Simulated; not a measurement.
## GaF: convergence with k mesh

Input of the first run (k mesh 3 × 3 × 3); the others differ in this setting and in those tied to it:

input.yaml

```yaml
crystal:
  lattice:
    - [0.0, 2.57696028, 2.57696028]
    - [2.57696028, 0.0, 2.57696028]
    - [2.57696028, 2.57696028, 0.0]
  atoms:
    - { symbol: Ga, position: [0.249047, 0.236942, 0.254217] }
    - { symbol: F, position: [-0.003711, -0.009525, 0.007527] }
hamiltonian:
  xc: pbe
  pseudopotentials: { kind: paw }
kpoints:
  mp_grid: { grid: [3, 3, 3] }
scf:
  occupations: { method: cold, width: 0.05 }
output:
  forces: true
  stress: true
  eigenvalues: true
```

Potentials or basis: built-in PAW.

Command:

```sh
$ dft run input.yaml --threads 2 --pin off --max-ram 5632MiB --backend cpu --events-out ev --progress --plain --runs-dir out
```

The cell isn't the ideal one: atoms moved at random, drawn with an rms of 0.05 Å.

The cell was built by a generator and needn't be a form met in nature.

Hardware: 2 threads of Arm Neoverse V2 (shared host).

The values tried are 3 × 3 × 3, 4 × 4 × 4, 5 × 5 × 5, 7 × 7 × 7, 8 × 8 × 8, 10 × 10 × 10, 12 × 12 × 12, 15 × 15 × 15, loosest first. From which on does the pressure stay within 0.1 GPa of the tightest run that finished?

From 5 × 5 × 5 on.

| k mesh | energy less the tightest run, at zero smearing (meV/atom) | pressure (GPa) | largest force (eV/Å) | gap on the mesh (eV) | SCF cycles | CPU time (s) | peak memory (GiB) |
| --- | --- | --- | --- | --- | --- | --- | --- |
| 3 × 3 × 3 | -11.20 | 14.43 | 0.031 | 2.641 | 7 | 0.87 | 0.26 |
| 4 × 4 × 4 | 2.91 | 14.68 | 0.026 | 0.785 | 7 | 1.6 | 0.28 |
| 5 × 5 × 5 | 0.35 | 14.55 | 0.028 | 1.489 | 6 | 2.4 | 0.3 |
| 7 × 7 × 7 | 0.12 | 14.50 | 0.028 | 1.149 | 7 | 6.3 | 0.36 |
| 8 × 8 × 8 | 0.04 | 14.49 | 0.028 | 0.785 | 7 | 10 | 0.41 |
| 10 × 10 × 10 | 0.00 | 14.48 | 0.028 | 0.786 | 7 | 19 | 0.53 |
| 12 × 12 × 12 | 0.00 | 14.48 | 0.028 | 0.786 | 7 | 31 | 0.7 |
| 15 × 15 × 15 | 0.00 | 14.48 | 0.028 | 0.866 | 7 | 61 | 1.1 |

Against the tightest run, the energy stays within 1 meV/atom from 5 × 5 × 5 on; the largest force stays within 0.005 eV/Å from 3 × 3 × 3 on. Not settled before the last step: the gap on the mesh (to 0.01 eV). Meshes of other sizes hit other points, so gaps and Fermi surfaces needn't settle smoothly. The tightest run that finished is the yardstick and may itself not be fully converged.

Caveat, for the tightest run too: odd divisions of the mesh miss points on the zone boundary, where band edges often lie, so the gap on the mesh can be too wide; the pressure holds a Pulay correction of +0.4 GPa for the finite cutoff.
